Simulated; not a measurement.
Input of a run:

The input input.yaml:

```yaml
crystal:
  lattice:
    - [0.0, 2.58333, 2.58333]
    - [2.58333, 0.0, 2.58333]
    - [2.58333, 2.58333, 0.0]
  atoms:
    - { symbol: Rh, position: [0.5, 0.5, 0.5] }
    - { symbol: Pt, position: [0.0, 0.0, 0.0] }
hamiltonian:
  xc: pbe
  pseudopotentials: { kind: paw }
kpoints:
  mp_grid: { grid: [9, 9, 9] }
scf:
  occupations: { method: fermi_dirac, width: 0.05 }
output:
  forces: true
  stress: true
  eigenvalues: true
relax:
  f_tol: 0.01
  max_steps: 40
  cell: { stress_tol: 0.05, p_target: 5.0 }
```

Potentials or basis: built-in PAW.

Run with:

```sh
$ dft run input.yaml --threads 2 --pin off --max-ram 5632MiB --backend cpu --events-out ev --progress --plain --runs-dir out
```

**Question.** What does it give for the band gap on the k mesh?

**Answer.** None (metal or under the smearing width).

**Question.** Predict the relaxed volume.

**Answer.** 16.82 Å³/atom.

**Question.** Estimate the space group after relaxing (to 0.05 Å).

**Answer.** Fm-3m (No. 225).

**Question.** Predict the relaxed cell.

**Answer.** a = 3.624 Å, b = 3.624 Å, c = 3.624 Å, α = 60.00°, β = 60.00°, γ = 60.00°.

Final structure:
```
Rh Pt
1.0
     0.00000    2.56224    2.56224
     2.56224    0.00000    2.56224
     2.56224    2.56224    0.00000
Rh Pt
1 1
Direct
  0.50000 0.50000 0.50000
  0.00000 0.00000 0.00000
```

 Spin-orbit coupling is left out, which matters for the levels of Pt.

Cost: the PBE cell relaxation behind this (2 atoms in its input) took 3.7 s of wall time on 2 threads of Intel Xeon Platinum 8488C (Sapphire Rapids), with a peak memory of 0.39 GiB. The host was shared, and the program was a development build.
